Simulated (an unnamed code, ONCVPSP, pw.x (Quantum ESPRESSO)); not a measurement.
# Re: does the ONCV potential hold in the solid?

- Element: Re
- Generator: ONCVPSP 4.0.1.1 (patched build)
- Type: optimised norm-conserving Vanderbilt (ONCV)
- Functional: LDA (Perdew-Wang 92)
- Relativity: scalar-relativistic
- Frozen core: [Kr] 4d10 4f14
- Valence charge: 15
- Reference configuration: 5s2 5p6 5d5 6s1 6p1
- Partial waves: 5s+6s: rc 2.00 bohr, ncon 4, nbas 7, qcut 6.7 1/bohr, 2 projectors; 5p+6p: rc 2.20 bohr, ncon 4, nbas 8, qcut 4.8 1/bohr, 2 projectors; 5d: rc 2.00 bohr, ncon 3, nbas 8, qcut 7.8 1/bohr, local
- Local potential: the d channel
- Core correction: Teter function fitted to the true core (icmod 2), fcfact 0.3

Crystal test: fcc Re in pw.x 7.5, no spin, 15³ k-points, Fermi–Dirac smearing 0.01 Ry, cutoffs 55/220 Ry. The reference is all-electron LAPW (unnamed code) with the same functional, mesh and smearing; V0 and B0 come from Birch–Murnaghan fits to the pressures at five volumes. Errors are pseudo minus all-electron; Δ is the rms difference of the E(V) curves that follow from these fits, minima aligned, over ±6 % about the mean V0. Mesh and smearing are coarse, so the numbers serve the comparison and aren't converged zero-temperature values; the lattice is a test structure that the element need not adopt.

| V (Å³/atom) | P all-electron (GPa) | P pseudo (GPa) |
| --- | --- | --- |
| 13.650 | 23.89 | 18.80 |
| 14.009 | 11.55 | 6.95 |
| 14.368 | 0.76 | -3.43 |
| 14.727 | -8.68 | -12.49 |
| 15.086 | -16.93 | -20.41 |

All-electron: a0 = 3.862 Å (V0 = 14.40 Å³/atom), B0 = 399.9 GPa.

Pseudopotential: mean pressure error (GPa): -4.23; a0 (Å): 3.848; a0 error (%): -0.35; B0 error (%): +0.6; Δ (meV/atom): 13.3.

Q: At the middle volume, how do free energy and pressure move when the wave cutoff is lowered (ecutrho kept at four times it)?

A:

| cutoff (Ry) | shift of F (meV/atom) | shift of P (GPa) |
| --- | --- | --- |
| 25 | +923.9 | -42.56 |
| 33 | +106.8 | -7.39 |
| 44 | +9.0 | -0.25 |

Input at the middle volume:

```
&control
  calculation='scf', prefix='x', pseudo_dir='./', outdir='./tmp', tstress=.true., disk_io='none'
/
&system
  ibrav=0, nat=1, ntyp=1, ecutwfc=55, ecutrho=220, nbnd=15,
  occupations='smearing', smearing='fd', degauss=0.01
/
&electrons
  conv_thr=1e-09, mixing_beta=0.4, electron_maxstep=70
/
ATOMIC_SPECIES
Re 1.0 Re.UPF
CELL_PARAMETERS angstrom
  0.00000000 1.92954735 1.92954735
  1.92954735 0.00000000 1.92954735
  1.92954735 1.92954735 0.00000000
ATOMIC_POSITIONS crystal
Re 0.0000 0.0000 0.0000
K_POINTS automatic
15 15 15 0 0 0
```

```bash
pw.x < Re.scf.in > Re.scf.out
```

Lines of the output:

```
Message from routine setup:
     using ibrav=0 with symmetry is DISCOURAGED, use correct ibrav instead
     lattice parameter (alat)  =       5.1567  a.u.
     unit-cell volume          =      96.9601 (a.u.)^3
     number of electrons       =        15.00
     number of Kohn-Sham states=           15
     kinetic-energy cutoff     =      55.0000  Ry
     charge density cutoff     =     220.0000  Ry
     scf convergence threshold =      1.0E-09
     Exchange-correlation= SLA  PW   NOGX NOGC
     number of k points=   120  Fermi-Dirac smearing, width (Ry)=  0.0100
     iteration #  1     ecut=    55.00 Ry     beta= 0.40
     total energy              =    -174.19414475 Ry
     estimated scf accuracy    <       0.08016441 Ry
     iteration #  2     ecut=    55.00 Ry     beta= 0.40
     total energy              =    -174.19718281 Ry
     estimated scf accuracy    <       0.00833585 Ry
     iteration #  3     ecut=    55.00 Ry     beta= 0.40
     total energy              =    -174.19844611 Ry
     estimated scf accuracy    <       0.00037028 Ry
     iteration #  4     ecut=    55.00 Ry     beta= 0.40
     total energy              =    -174.19847442 Ry
     estimated scf accuracy    <       0.00001461 Ry
     iteration #  5     ecut=    55.00 Ry     beta= 0.40
     total energy              =    -174.19847809 Ry
     estimated scf accuracy    <       0.00000035 Ry
     iteration #  6     ecut=    55.00 Ry     beta= 0.40
     total energy              =    -174.19847812 Ry
     estimated scf accuracy    <          7.4E-09 Ry
     iteration #  7     ecut=    55.00 Ry     beta= 0.40
     the Fermi energy is    24.6159 ev
!    total energy              =    -174.19847812 Ry
     estimated scf accuracy    <          9.5E-11 Ry
     smearing contrib. (-TS)   =      -0.00383152 Ry
     The total energy is F=E-TS. E is the sum of the following terms:
     one-electron contribution =     -17.39349823 Ry
     hartree contribution      =      18.94986389 Ry
     xc contribution           =     -34.29399687 Ry
     ewald contribution        =    -141.45701539 Ry
     convergence has been achieved in   7 iterations
          total   stress  (Ry/bohr**3)                   (kbar)     P=      -34.28
     Message from routine punch:
     Nothing written, as per user request (disk_io='none')
```

The run at the middle volume (120 k-points, 7 iterations) took about 18 s on one core of a shared host (Neoverse-N1, 64 threads, 124 GiB, load 56).
